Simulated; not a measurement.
**EuCo₂As₂ (ThCr2Si2-type structure)**

The computed numbers are results of PBE+U (U_eff = 6 eV on Eu 4f), scalar-relativistic (collinear spin) in a plane-wave PAW code at 420 eV, 6×6×6 k-mesh, Gaussian smearing of 0.05 eV. The datasets are the program's generated set soft_2.

```yaml
crystal:
  lattice:
    - [-1.98313, 1.98313, 5.68443]
    - [1.98313, -1.98313, 5.68443]
    - [1.98313, 1.98313, -5.68443]
  atoms:
    - { symbol: Eu, position: [0.00000, 0.00000, 0.00000] }
    - { symbol: Co, position: [0.75000, 0.25000, 0.50000] }
    - { symbol: Co, position: [0.25000, 0.75000, 0.50000] }
    - { symbol: As, position: [0.35680, 0.35680, 0.00000] }
    - { symbol: As, position: [0.64320, 0.64320, 0.00000] }
```

The compound is reported in the structure type of the start.

Starting moments: Eu 7.6; Co 0.6 μB on each such atom, all parallel.

The open shells were started in several ways at this geometry:
- carried from the relaxation
- from atoms, symmetry kept, no search for lower states
- from atoms, default search
- from atoms, wider search

Task: Do they end in different states?

Result: No. All 4 end within 0.5 meV/atom, with a gap of zero (metallic), spin moments Eu 6.94; Co 0.53 μB and occupations Eu1 up: 0.99 0.99 0.99 0.99 1.00 1.00 1.00; Eu1 down: 0.00 0.00 0.00 0.00 0.00 0.00 0.00.

Open d and f shells can converge to several self-consistent states; this is the one that the run reached. For elements this heavy, spin–orbit coupling would shift levels and gaps; it isn't included here. Site moments are of spin, integrated over atomic spheres. The k-mesh is coarse, so small energy differences aren't converged.

Time and hardware: 5 of the runs behind this (inputs of 5 atoms) took 5.8 to 76 s of wall time each (median 64 s), on 4 threads of Arm Neoverse V2. Launch command: `dft run input.yaml --threads 4 --pin off --max-ram 7168MiB --backend cpu --events-out ev --progress --plain --runs-dir out`. The hosts were shared, so the times are rough. The program was a development build.
